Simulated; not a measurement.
Computed with an electronic-structure code, DFT PBE, scalar-relativistic, plane waves, PAW. Several structures of La₂Zr₂O were relaxed, and the powder pattern of one of them was computed from 10° to 70° in 2θ (λ = 1.5406 Å; lines under 1 % are left out).

Cu Kα1 powder pattern (kinematic, no thermal factors).
| 2θ (°) | relative intensity |
| --- | --- |
| 22.74 | 13 |
| 30.20 | 21 |
| 30.48 | 21 |
| 31.17 | 7 |
| 33.93 | 100 |
| 38.14 | 5 |
| 38.37 | 1 |
| 43.44 | 16 |
| 49.58 | 13 |
| 53.64 | 20 |
| 54.78 | 2 |
| 56.40 | 12 |
| 58.99 | 5 |
| 62.80 | 3 |
| 62.96 | 16 |
| 63.83 | 7 |
| 65.00 | 15 |
| 67.86 | 2 |

Question: Which structure gives it?
A. Space group P-6m2 (No. 187), hexagonal, a = 3.558 Å, c = 11.998 Å. La has 3 Zr at 3.38 Å, 6 La at 3.56 Å, 3 O at 3.90 Å and 3 Zr at 3.90 Å; Zr on its first site is surrounded by 6 La at 3.38 Å and 6 Zr at 3.56 Å; O has 3 Zr at 2.05 Å, 6 O at 3.56 Å and 6 La at 3.90 Å; 1 more site not described.
B. Space group P-3m1 (No. 164), trigonal, a = 3.415 Å, c = 11.721 Å. La is surrounded by 6 La at 3.41 Å, 3 Zr at 3.54 Å and 3 La at 3.95 Å; Zr has 3 O at 2.31 Å, 3 Zr at 3.12 Å, 6 Zr at 3.41 Å and 3 La at 3.54 Å; O has 6 Zr at 2.31 Å.
C. Space group P6/mmm (No. 191), hexagonal, a = 5.676 Å, c = 6.807 Å. Around La lie 3 La at 3.28 Å and 6 Zr at 3.59 Å; Zr is surrounded by 1 O at 1.94 Å, 1 Zr at 2.93 Å and 6 La at 3.59 Å; O has 2 Zr at 1.94 Å.

Answer: B. Its strongest line, at 2θ = 33.93°, has d = λ/(2 sin θ) = 2.640 Å and is the (1 0 2) reflection of the conventional P-3m1 cell with a = 3.415 Å, c = 11.721 Å. The others have their strongest lines at 32.6° (A); 13.0° (C).

The cells needn't be stable.
